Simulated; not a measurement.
The calculation used DFT PBE, scalar-relativistic, plane waves, PAW. All cells share a 420 eV cutoff and Γ-centred k meshes spaced at most about 0.3 Å⁻¹ (about 0.25 or finer for metals, 2π included). No spin polarisation.

Temperature and zero-point effects are left out.

Two forms of ScIn2Se2 were relaxed alike.

A.

```
Sc In Se
1.0
     1.90352    1.09900   11.01632
    -1.90352    1.09900   11.01632
     0.00000   -2.19799   11.01632
Sc In Se
1 2 2
Cartesian
  0.0000 0.0000 0.0000
  0.0000 0.0000 14.9579
  0.0000 0.0000 18.0910
  0.0000 0.0000 23.6125
  0.0000 0.0000 9.4364
```

B.

```
Sc In Se
1.0
     3.84491    0.00000    0.00000
    -1.92246    3.32979    0.00000
     0.00000    0.00000   10.39025
Sc In Se
1 2 2
Direct
  0.00000 0.00000 0.00000
  0.66667 0.33333 0.37488
  0.33333 0.66667 0.62513
  0.66667 0.33333 0.84926
  0.33333 0.66667 0.15074
```

Question: Which form is favoured at zero pressure, and by what margin per atom?

Answer: They are level within the accuracy (2 meV/atom apart, with B the lower in these runs). A has space group R-3m (No. 166), 27.7 Å³/atom and no gap on its mesh; B has space group P-3m1 (No. 164), 26.6 Å³/atom and no gap. Counting Se atoms around In and Sc (those within 1.25 times the shortest such distance or 1.15 times the sum of covalent radii, 1.27 where that leaves under three; the shortest distance is added where it exceeds 1.18 times the sum of covalent radii), A and B both have Sc 6, In 3 from 3.2 Å. Both come from invented guesses.

The k mesh leaves some 4 meV/atom of noise in the energy of each metallic cell. In R-3m, P-3m1 an odd number of electrons in the primitive cell allows no gap without spin; a larger cell or a magnetic state could open one. A magnetic state wasn't ruled out in cells without spin, among them R-3m, P-3m1. Cells relaxed within their symmetry can be saddle points.
